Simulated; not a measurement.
The calculation used an electronic-structure code, DFT PBE, scalar-relativistic, plane waves, PAW. Several structures of MgCd2Se from a search were relaxed, and the powder pattern of one of them was computed from 10° to 70° in 2θ (λ = 1.5406 Å).

Cu Kα1 powder pattern (kinematic, no thermal factors).
```
2θ (°)  relative intensity
 12.15                  27
 23.43                   3
 24.41                   3
 24.44                  20
 26.47                  45
 27.35                  20
 34.09                  11
 34.12                  22
 34.82                  55
 36.32                 100
 37.03                   8
 42.40                   1
 44.28                  30
 44.85                   6
 47.92                  15
 49.63                   2
 50.03                  14
 50.10                   3
 51.69                   1
 54.51                   4
 56.06                   5
 56.45                   4
 56.49                   7
 57.49                  10
 60.58                  21
 61.95                   7
 61.99                  15
 62.06                   3
 63.85                   3
 63.91                   4
 67.72                   4
 69.01                  15
 69.49                   2
```

Question: Which structure gives it?
A.

Space group Pmm2 (No. 25). a = 3.643 Å, b = 3.794 Å, c = 7.277 Å, α = 90.00°, β = 90.00°, γ = 90.00°
| atom | site | symmetry | x | y | z |
| --- | --- | --- | --- | --- | --- |
| Mg | 1c | mm2 | 0.5000 | 0.0000 | 0.5445 |
| Cd | 1d | mm2 | 0.5000 | 0.5000 | 0.1039 |
| Cd | 1a | mm2 | 0.0000 | 0.0000 | 0.8961 |
| Se | 1b | mm2 | 0.0000 | 0.5000 | 0.4555 |

B.

Space group P4/nmm:1 (No. 129). a = 3.928 Å, b = 3.928 Å, c = 12.098 Å, α = 90.00°, β = 90.00°, γ = 90.00°
| atom | site | symmetry | x | y | z |
| --- | --- | --- | --- | --- | --- |
| Mg | 2c | 4mm | 0.0000 | 0.5000 | 0.8766 |
| Cd | 2c | 4mm | 0.0000 | 0.5000 | 0.3397 |
| Cd | 2c | 4mm | 0.5000 | 0.0000 | 0.4149 |
| Se | 2c | 4mm | 0.0000 | 0.5000 | 0.1099 |

C.

Space group I4/mmm (No. 139). a = 3.938 Å, b = 3.938 Å, c = 12.580 Å, α = 90.00°, β = 90.00°, γ = 90.00°
```tsv
atom	site	symmetry	x	y	z
Mg	2a	4/mmm	0.0000	0.0000	0.0000
Cd	4e	4mm	0.5000	0.5000	0.2271
Se	2b	4/mmm	0.5000	0.5000	0.0000
```

Answer: A. Its strongest line, at 2θ = 36.32°, has d = λ/(2 sin θ) = 2.472 Å and is the (1 1 1) reflection of the conventional Pmm2 cell with a = 3.643 Å, b = 3.794 Å, c = 7.277 Å. The others have their strongest lines at 32.1° (I4/mmm); 32.2° (P4/nmm). In energy it lies 147 meV/atom above the lowest of those shown.

These are computed cells and needn't be stable.

Cost: 3 of the runs behind this (PBE cell relaxation; inputs of 4 to 8 atoms) took 2.9 to 12 min of wall time each, on one thread of Intel Xeon at 2.7 GHz. Launch command: `dft run input.yaml --threads 1 --pin off --max-ram 2560MiB --backend cpu --events-out ev --progress --plain --runs-dir out`. The hosts were shared, so the times are rough. The program was a development build.
